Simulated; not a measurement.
A trial form of Hf₅H₂

These are results of an electronic-structure code, DFT PBE, scalar-relativistic, plane waves, PAW, not measurements. Cutoff 420 eV, Gaussian smearing, Γ-centred meshes. Cell and atoms relax first on a coarse mesh, the cell is then made exact in the group found at 0.06 to 0.08 Å, and last on a converged mesh; the steps can't lower the symmetry of their start. No spin polarisation.

This trial cell of Hf₅H₂ was written down by chemical analogy (P6_3/mmc, No. 194). Its size is a guess.

```xyz
14
Lattice="3.1500 0.0000 0.0000 -1.5750 2.7280 0.0000 0.0000 0.0000 25.2000" Properties=species:S:1:pos:R:3 pbc="T T T"
Hf    0.0000    1.8187    1.2600
Hf    1.5750    0.9093    3.7800
Hf    0.0000    1.8187   11.3400
Hf    1.5750    0.9093    8.8200
Hf    0.0000    1.8187    6.3000
Hf    1.5750    0.9093   23.9400
Hf    0.0000    1.8187   21.4200
Hf    1.5750    0.9093   13.8600
Hf    0.0000    1.8187   16.3800
Hf    1.5750    0.9093   18.9000
H     0.0000    1.8187    3.1500
H     0.0000    1.8187    9.4500
H     1.5750    0.9093   22.0500
H     1.5750    0.9093   15.7500
```

Energies over the elements count from the elements' standard structures at the same level (H₂ as a molecule), with no fitted energy shifts.

Q: What does it relax into?

A: The symmetry stays P6_3/mmc (No. 194). The volume per atom grows by 9.8 %, from 15.5 to 17.0 Å³. The shortest distance goes from 1.89 Å (Hf–H) to 2.03 Å (Hf–H). Conventional cell: a = 3.212 Å, c = 26.605 Å. Around Hf on a site of symmetry 3m lie 1 H at 2.03 Å, 9 Hf at 3.10–3.21 Å and 3 Hf at 3.41 Å; Hf on a second site of symmetry 3m has 3 H at 2.03 Å, 9 Hf at 3.15–3.21 Å and 3 Hf at 3.41 Å; around Hf on a site of symmetry -6m2 lie 12 Hf at 3.15–3.21 Å and 2 H at 3.38 Å; around H lie 4 Hf at 2.03 Å, 6 H at 3.21 Å and 1 Hf at 3.38 Å.

Space group P6_3/mmc (No. 194). a = 3.212 Å, b = 3.212 Å, c = 26.605 Å, α = 90.00°, β = 90.00°, γ = 120.00°
```csv
atom,site,symmetry,x,y,z
Hf,4f,3m.,0.3333,0.6667,0.0467
Hf,4f,3m.,0.6667,0.3333,0.1543
Hf,2c,-6m2,0.3333,0.6667,0.2500
H,4f,3m.,0.3333,0.6667,0.1230
```

Q: Give its energy and gap.

A:

- Formation energy: −0.12 eV/atom
- Gap on the 12×12×2 mesh of the 14-atom cell: 0 eV (a metal)

The last run used Gaussian smearing of 0.10 eV. These runs have no spin–orbit coupling, which can matter for Hf. With hydrogen, zero-point motion can shift formation energies by some tens of meV/atom. A structure relaxed within its symmetry needn't be a true minimum. Another cell of the same search, in P-3m1, lies 42 meV/atom lower, so this cell isn't the stable form at this level.

Run times: 3 of the runs behind this (PBE cell relaxation; inputs of 7 to 14 atoms) took 55 s to 7.3 min of wall time each, on one thread of Intel Xeon 6975P-C (Granite Rapids). Launch command: `dft run input.yaml --threads 1 --pin off --max-ram 2560MiB --backend cpu --events-out ev --progress --plain --runs-dir out`. The hosts were shared with other jobs. The program was a development build.
